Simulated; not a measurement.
An input:

```yaml
crystal:
  lattice:
    - [0.0, 1.8492328896, 1.8492328896]
    - [1.8492328896, 0.0, 1.8492328896]
    - [1.8492328896, 1.8492328896, 0.0]
  atoms:
    - { symbol: Cr, position: [0.0, 0.0, 0.0] }
hamiltonian:
  xc: rpbe
  pseudopotentials:
    kind: paw
    paw:
      Cr: "pseudopotentials/Cr.paw"
basis:
  ecutwfc: 420
  fft_grid_basis: typed
kpoints:
  mp_grid: { grid: [17, 17, 17], shift: [0, 0, 0] }
magnetization:
  spin_polarized: false
scf:
  occupations: { method: fermi_dirac, width: 0.1 }
  lower_state_search: "off"
output:
  stress: true
```

and its output:

```
Engine: dft, aarch64-unknown-linux-gnu
Pseudopotentials: kind: paw
Pseudopotential: Cr, paw, valence charge 14, recommended cutoff 420 eV (normal) 
Functional definition: RPBE
  parameter kappa = 0.804
  parameter beta = 0.06672455060314922
  exchange = rpbe_x(kappa = kappa, mu = beta*pi^2/3)
  correlation = pbe_c(beta = beta)
Crystal: 1 atoms, lattice volume = 12.648 Å³
Basis set: ecut = 420 eV, 259 PW (Γ)
Bands: 11, of which v1, the nominal top of the filled ones, is band 7 counted from 1 (6 counted from 0)
Symmetry: 48 space group operations
Space group: Fm-3m (ITA 225), of the structure as read, at distance tolerance 2.3e-5 Å
k-points: 165 of 4913
Non-local potential: Cr, projectors of the file, l = 0: 3, l = 1: 2, l = 2: 3, l = 3: 1
PAW form: soft (Blöchl's): semilocal exchange-correlation on the pseudo side does not see the compensation charge
PAW frozen core: Cr, regenerated for the run's functional, and the local potential with it (the file was generated under x = pbe(κ = 0.804, μ = 0.2195149727645171), c = pbe(β = 0.06672455060314922))
PAW one-centre angular grid: Cr, 590 points (default); XC on 64 Gauss nodes
Initial density: superposition of atomic densities (neutral atoms: chi_scale 0, normalization atom), corrected by the library's trained network
Initial wavefunctions: pseudopotential atomic-orbital guess
Functional: x = rpbe, c = pbe(β = 0.06672455060314922)
SCF iter   1: F=—  HF=-3381.859594 eV  |F-HF|=—  |Δ(HF+E_count)|=         —  Δρ=7.22e-3  dr2=4.48e-3  ethr=1.77e-3  ⟨swp⟩=3.9  Hψ=8705  notcnv=0
SCF iter   2: F=—  HF=-3381.859439 eV  |F-HF|=—  |Δ(HF+E_count)|=   1.55e-4  Δρ=4.46e-3  dr2=1.60e-3  ethr=3.20e-5  ⟨swp⟩=3.0  Hψ=4706  notcnv=0
SCF iter   3: F=—  HF=-3381.858986 eV  |F-HF|=—  |Δ(HF+E_count)|=   4.52e-4  Δρ=1.40e-3  dr2=7.10e-5  ethr=1.14e-5  ⟨swp⟩=2.7  Hψ=2878  notcnv=0
SCF iter   4: F=—  HF=-3381.859058 eV  |F-HF|=—  |Δ(HF+E_count)|=   7.13e-5  Δρ=1.19e-4  dr2=4.16e-7  ethr=5.07e-7  ⟨swp⟩=1.0  Hψ=1815  notcnv=0
iter 5 did not close the SCF: its close was put off for the readings that it lacked (scf_convergence_deferred on its scf_iter line)
SCF iter   5: F=-3381.859058 eV  HF=-3381.859058 eV  |F-HF|=2.27e-9  |Δ(HF+E_count)|=   5.49e-7  Δρ=1.05e-5  dr2=2.50e-9  ethr=2.97e-9  ⟨swp⟩=2.5  Hψ=2592  notcnv=0
SCF iter   6: F=-3381.859058 eV  HF=-3381.859058 eV  |F-HF|=4.82e-11  |Δ(HF+E_count)|=   2.80e-9  Δρ=8.88e-7  dr2=5.93e-11  ethr=1.79e-11  ⟨swp⟩=1.5  Hψ=5578  notcnv=0
SCF 1 converged in 6 iterations: F = -3381.859058 eV  dr2 = 5.93e-11
SCF converged after 6 iterations
Free energy (F): -3381.859058 eV
Harris-Foulkes:  -3381.859058 eV  (|F-HF|=4.82e-11)
Internal energy: -3381.796373 eV  (E = F + TS)
E sigma→0 (E₀):  -3381.827716 eV
Entropy (-TS):   -0.062686 eV (-62.686 meV/atom)
Fermi energy:    17.374710 eV
--- Per-component energies (eV) ---
  E_band       = -168.159224
  E_kinetic    = 341.438133
  E_local      = -1254.511154  (includes V_loc(G=0)·N_el)
  E_nonlocal   = 77.517309
  E_hartree    = 541.694387
  E_xc         = -139.482633
  E_vxc        = -177.613654  (∫ρ·V_xc dr)
  E_paw        = -1199.028456  (= ΣΔE_a)
  E_vpaw       = -238.378619  (= ΣTr[D̂ρ^β])
  E_aug_tail   = 0.000329  (compensation charges beyond the density's cutoff)
  E_ewald      = -1749.373511
  E_core_change = -0.050776  (= ΣΔE_core)
  E_smearing   = -0.062686  (= −TS)
  E_closure    = -0.000000  (closes the sum)
  Σ components = -3381.859058   (vs F -3381.859058, Δ=0.00e0)
--- Stress (GPa, compression-positive) ---
       -8.084260      -0.000000       0.000000
       -0.000000      -8.084260       0.000000
       -0.000000       0.000000      -8.084260
  P = ⅓ Tr σ = -8.0843 GPa (-80.843 kbar)
```

Cost: the RPBE equation of state behind this took 1 s of wall time on 2 threads of Arm Neoverse V1. The host was shared, so the time is rough. The program was a development build.
